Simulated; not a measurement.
# ThSi2: the cost of one run

Program: an electronic-structure code. Level of theory: DFT PBE, scalar-relativistic, plane waves, PAW. These are calculated values, not measurements.

6 further runs of the same task are left out: 6 set aside as unsound or not needed.

### Step 1. The structure to begin with

The cell holds 23 atoms (Si15Th8): a = 15.564 Å, b = 7.782 Å, c = 15.564 Å, α = 149.18°, β = 149.18°, γ = 44.15°.

The empty site lies at (2.07, 0.00, 4.81) Å, and Si3 starts at (0.00, 0.00, 6.01) Å.

As a file:

```xyz
23
Lattice="-4.1360 4.1360 14.4226 2.0680 -2.0680 7.2113 4.1360 4.1360 -14.4226" Properties=species:S:1:pos:R:3 pbc="T T T"
Th    0.0000    0.0000    0.0000
Th    0.0000    2.0680    3.6057
Si    0.0000    0.0000    6.0093
Si    2.0680    0.0000    2.4037
Si    0.0000    0.0000    8.4133
Th    2.0680    2.0680   -7.2113
Th    2.0680    4.1360   -3.6057
Si    2.0680    2.0680   -1.2020
Si    4.1360    2.0680   -4.8076
Si    4.1360    2.0680   -2.4037
Si    2.0680    2.0680    1.2020
Th   -2.0680    2.0680    7.2113
Th   -2.0680    4.1360   10.8170
Si   -2.0680    2.0680   13.2207
Si    0.0000    2.0680    9.6150
Si    0.0000    2.0680   12.0190
Si   -2.0680    2.0680   15.6246
Th    0.0000    4.1360    0.0000
Th    0.0000    6.2039    3.6057
Si    0.0000    4.1360    6.0093
Si    2.0680    4.1360    2.4037
Si    2.0680    4.1360    4.8076
Si    0.0000    4.1360    8.4133
```

It repeats 2×1×2 times the cell relaxed before (20.560 Å³/atom at 0.00 GPa).

### Step 2. The perfect supercell

Contents of input.yaml:

```yaml
crystal:
  lattice:
    - [-4.1359629258, 4.1359629258, 14.422646738]
    - [2.0679814629, -2.0679814629, 7.211323369]
    - [4.1359629258, 4.1359629258, -14.422646738]
  atoms:
    - { symbol: Th, position: [0.0, 0.0, 0.0] }
    - { symbol: Th, position: [0.375, 0.25, 0.25] }
    - { symbol: Si, position: [0.2083299925, 0.4166599851, 0.0] }
    - { symbol: Si, position: [0.0833299925, 0.6666599851, 0.25] }
    - { symbol: Si, position: [0.1666700074, 0.8333400149, 0.25] }
    - { symbol: Si, position: [0.2916700074, 0.5833400149, 0.0] }
    - { symbol: Th, position: [0.0, 0.0, 0.5] }
    - { symbol: Th, position: [0.375, 0.25, 0.75] }
    - { symbol: Si, position: [0.2083299925, 0.4166599851, 0.5] }
    - { symbol: Si, position: [0.0833299925, 0.6666599851, 0.75] }
    - { symbol: Si, position: [0.1666700074, 0.8333400149, 0.75] }
    - { symbol: Si, position: [0.2916700074, 0.5833400149, 0.5] }
    - { symbol: Th, position: [0.5, 0.0, 0.0] }
    - { symbol: Th, position: [0.875, 0.25, 0.25] }
    - { symbol: Si, position: [0.7083299926, 0.4166599851, 0.0] }
    - { symbol: Si, position: [0.5833299926, 0.6666599851, 0.25] }
    - { symbol: Si, position: [0.6666700074, 0.8333400149, 0.25] }
    - { symbol: Si, position: [0.7916700074, 0.5833400149, 0.0] }
    - { symbol: Th, position: [0.5, 0.0, 0.5] }
    - { symbol: Th, position: [0.875, 0.25, 0.75] }
    - { symbol: Si, position: [0.7083299926, 0.4166599851, 0.5] }
    - { symbol: Si, position: [0.5833299926, 0.6666599851, 0.75] }
    - { symbol: Si, position: [0.6666700074, 0.8333400149, 0.75] }
    - { symbol: Si, position: [0.7916700074, 0.5833400149, 0.5] }
basis:
  ecutwfc: 420
  ecutrho_ratio: 4
kpoints:
  mp_grid: { grid: [4, 4, 4] }
hamiltonian:
  xc: pbe
scf:
  occupations: { method: gaussian, width: 0.05 }
output:
  forces: true
  stress: true
  eigenvalues: true
```

Command:

```bash
> dft run input.yaml --threads 8 --pin off --max-ram 12288MiB --backend cpu --events-out ev --progress --plain --runs-dir out
```

Q: Estimate wall time and peak memory on 8 threads of an Arm CPU, shared host.

About 12 s, with a peak of 3.2 GiB.
